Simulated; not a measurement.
SrZrO₂: computed properties

Method: DFT PBE, scalar-relativistic, plane waves, PAW.

Plane waves to 420 eV, a k mesh through Γ of 12×12×14 on the computed 4-atom cell and Gaussian smearing (0.10 eV); no spin polarisation.

The structure is relaxed at this level of theory with its symmetry kept, and needn't be the ground state of this composition.

```cif
data_structure
_symmetry_space_group_name_H-M 'P 1'
_symmetry_Int_Tables_number 1
_cell_length_a 4.2255
_cell_length_b 4.2255
_cell_length_c 3.6451
_cell_angle_alpha 90.000
_cell_angle_beta 90.000
_cell_angle_gamma 90.000
_cell_volume 65.08
loop_
_atom_site_label
_atom_site_type_symbol
_atom_site_fract_x
_atom_site_fract_y
_atom_site_fract_z
_atom_site_occupancy
Sr1 Sr 0.50000 0.50000 0.50000 1
Zr1 Zr 0.00000 0.00000 0.00000 1
O1 O 0.50000 0.00000 0.00000 1
O2 O 0.00000 0.50000 0.00000 1
```

(1) Formation energy from the elements' standard states (uncorrected)?

(2) Kohn–Sham band gap?

(3) Density of states at the Fermi level?

(4) Orbital (Löwdin) character within 0.5 eV of the Fermi level?

(5) Bader charge by site (e)?

## Answers

(1) -2.656 eV/atom.

(2) none (metal).

(3) 0.5 states/eV per cell.

(4) Zr 4d 70 %, unprojected 17 %.

(5) Sr (1 in the cell) 1.40, Zr (1 in the cell) 1.43, O (2 in the cell) -1.41.

The cell was found from a structure generator's guess, not taken from experiment. Löwdin shares on free-atom orbitals overweight diffuse shells.

Wall times with 4 atoms in the input, where recorded: PBE single point, 75 s; PBE cell relaxation, 2.4 min. They ran on one thread of Arm Neoverse V1. Launch command: `dft run input.yaml --threads 1 --pin off --max-ram 2560MiB --backend cpu --events-out ev --progress --plain --runs-dir out`. The times give a sense of scale, and aren't a controlled comparison. The hosts were shared, so the times are rough. The program was a development build.
